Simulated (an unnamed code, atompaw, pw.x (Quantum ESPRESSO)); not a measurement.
# pw.x on sc P: one setting changed

Potential: PAW, atompaw 4.2.0.5, PBE; core [Ne], reference 3s2 3p3; waves: 3s (bound): rc 1.80 bohr; 3s channel at 2.15 Ry: rc 1.45 bohr; 3p (bound): rc 1.80 bohr; 3p channel at 3.2 Ry: rc 1.70 bohr; 3d channel at -0.05 Ry: rc 1.80 bohr; 3d channel at 2.75 Ry: rc 1.80 bohr; local part: vpsmatchnc scheme with l = 3 at 0 Ry, radius 1.50 bohr; core correction: smooth core density matched at 1.15 bohr; augmentation: besselshape compensation charge, radius 1.80 bohr; PAW radius 1.80 bohr; waves and projectors: custom polynom2 7 10 vanderbiltortho.

The reference run (k-mesh 13³, cutoffs 40/400 Ry, Fermi–Dirac 0.01 Ry, mixing_beta 0.4, conv_thr 1e-9, no spin) gives 0.21 GPa at 14.621 Å³/atom, where all-electron LAPW gives 0.27 GPa. This run, with its own iteration cap, changes degauss to 0, a wrong or extreme entry chosen on purpose.

```
&control
  calculation='scf', prefix='x', pseudo_dir='./', outdir='./tmp', tstress=.true., disk_io='none'
/
&system
  ibrav=0, nat=1, ntyp=1, ecutwfc=40, ecutrho=400, nbnd=9,
  occupations='smearing', smearing='fd', degauss=0
/
&electrons
  conv_thr=1e-09, mixing_beta=0.4, electron_maxstep=70
/
ATOMIC_SPECIES
P 1.0 P.UPF
CELL_PARAMETERS angstrom
  2.44526365 0.00000000 0.00000000
  0.00000000 2.44526365 0.00000000
  0.00000000 0.00000000 2.44526365
ATOMIC_POSITIONS crystal
P 0.0000 0.0000 0.0000
K_POINTS automatic
13 13 13 0 0 0
```

```bash
pw.x < P.scf.in > P.scf.out
```

**Question.** How does the run end?

**Answer.** It stops with "set_occupations: smearing requires a value for gaussian broadening (degauss)".

```
Error in routine  set_occupations (1):
      smearing requires a value for gaussian broadening (degauss)
```

The run took about 0.5 s on one core of a shared host (Intel(R) Xeon(R) 6975P-C, 192 threads, 378 GiB, load 77).

Quantum ESPRESSO was version 7.5.
